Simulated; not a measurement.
Write the native input for the program that does the following.

```
Task                : relaxation of cell and atoms
Functional          : r2SCAN
Potentials or basis : built-in PAW
Cutoff              : 500 eV (not typed: the program's choice for these potentials)
k mesh              : 11 × 11 × 11
Occupations         : fermi-dirac, width 0.05 eV
Spin                : collinear spin, ferromagnetic start
Starting moments    : [3.0, 0.0] μB
Hubbard terms       : Cr d U = 4 eV
Hubbard projectors  : ortho-atomic (the default)
Double counting     : fll (the default)
```

Crystal: CrN.

```
Cr N
1.0
     2.50869    0.00000    0.00000
     0.00000    2.50869    0.00000
     0.00000    0.00000    2.50869
Cr N
1 1
Cartesian
  1.2543 1.2543 1.2543
  0.0000 0.0000 0.0000
```

The cell was built by a generator and needn't be a form met in nature.

One way to write it, as run:

input.yaml

```yaml
crystal:
  lattice:
    - [2.50869, 0.0, 0.0]
    - [0.0, 2.50869, 0.0]
    - [0.0, 0.0, 2.50869]
  atoms:
    - { symbol: Cr, position: [0.5, 0.5, 0.5], spin: 3.0 }
    - { symbol: "N", position: [0.0, 0.0, 0.0] }
hamiltonian:
  xc: r2scan
  pseudopotentials: { kind: paw }
  hubbard: { sites: [{ species: Cr, l: d, u_eff: 4.0 }] }
magnetization:
  spin_polarized: true
kpoints:
  mp_grid: { grid: [11, 11, 11] }
scf:
  occupations: { method: fermi_dirac, width: 0.05 }
output:
  forces: true
  stress: true
  eigenvalues: true
relax:
  f_tol: 0.01
  max_steps: 40
  cell: { stress_tol: 0.05 }
```

Potentials or basis: built-in PAW.

The run is started by

```bash
$ dft run input.yaml --threads 2 --pin off --max-ram 5632MiB --backend cpu --events-out ev --progress --plain --runs-dir out
```

Results of the run:

```yaml
Relaxed_volume: 10.02 Å³/atom
Relaxed_cell: a = 2.717 Å, b = 2.717 Å, c = 2.717 Å, α = 90.00°, β = 90.00°, γ = 90.00°
Space_group_after_relaxing_to_0.05_Å: Pm-3m (No. 221)
Energy_gained_by_relaxing: 322.4 meV/atom
Ionic_steps: 9
Pressure_after_relaxing: 0.0 GPa
Band_gap_on_the_k_mesh: none (metal or under the smearing width)
Net_moment: 3.00 μB per cell
Absolute_moment: 4.97 μB per cell
Site_moments: Cr +3.50; N -0.97 μB
```

Caveat: the magnetic or orbital state may not be the lowest; the electronic state changed during the relaxation; the volume moved by over 15 %; the plane-wave basis is chosen anew once the cell has moved, so the energies of steps on either side of that aren't comparable; a cell with one magnetic atom can't hold antiferromagnetic order, which such compounds often take; the PAW data sets come from PBE, with cores solved anew for the run's functional, which leaves a small shift of forces and pressure.

Run time: 51 s on 2 threads of Arm Neoverse V2 (shared host), peak memory 0.61 GiB.
